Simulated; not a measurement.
**Structures of Ba$_{3}$Cr: which is lowest?**

Plane-wave DFT with scalar-relativistic PAW potentials, cutoff 420 eV, Γ-centred meshes chosen by cell and gap, Gaussian smearing with energies taken to zero width. Every cell was relaxed (cell and atoms) in a run of its own, within the symmetry of its start. Functional: PBE.

Relaxed structures (starts from databases or built by putting these elements on another compound's sites):
A. Pm-3m, 4 atoms in the computed cell, a = 5.742 Å; sites (symmetry × multiplicity) Ba 4/mm.m × 3, Cr m-3m × 1; start: built
B. Pm-3n, 8 atoms in the computed cell, a = 7.243 Å; sites (symmetry × multiplicity) Ba -4m.2 × 6, Cr m-3. × 2; start: built

Task: Rank them by energy. Could pressure change the order?

Result:
```csv
structure,group,E − E(lowest) (meV/atom),V (Å³/atom),gap on mesh (eV)
A,Pm-3m,0.0,47.34,0.00
B,Pm-3n,7.3,47.51,0.00
```

A is lowest, 7 meV/atom under B. The lowest is also the densest of these, so pressure wouldn't bring one of the others in at first order. Other structures may lie lower than all of these, and vibrations aren't counted.

Spin-orbit coupling is left out, which matters for the bands of heavy elements. Only parallel moments were tried here. Magnetic cells started from one order each; another order can shift an energy by tens of meV per atom.

Run times: of two timed runs behind this (PBE cell relaxation; inputs of 4 to 8 atoms), the shorter took 72 s of wall time and the longer 3.4 min, on one thread of Intel Xeon 6975P-C (Granite Rapids). Launch command: `dft run input.yaml --threads 1 --pin off --max-ram 2560MiB --backend cpu --events-out ev --progress --plain --runs-dir out`. The hosts were shared, and the program was a development build.
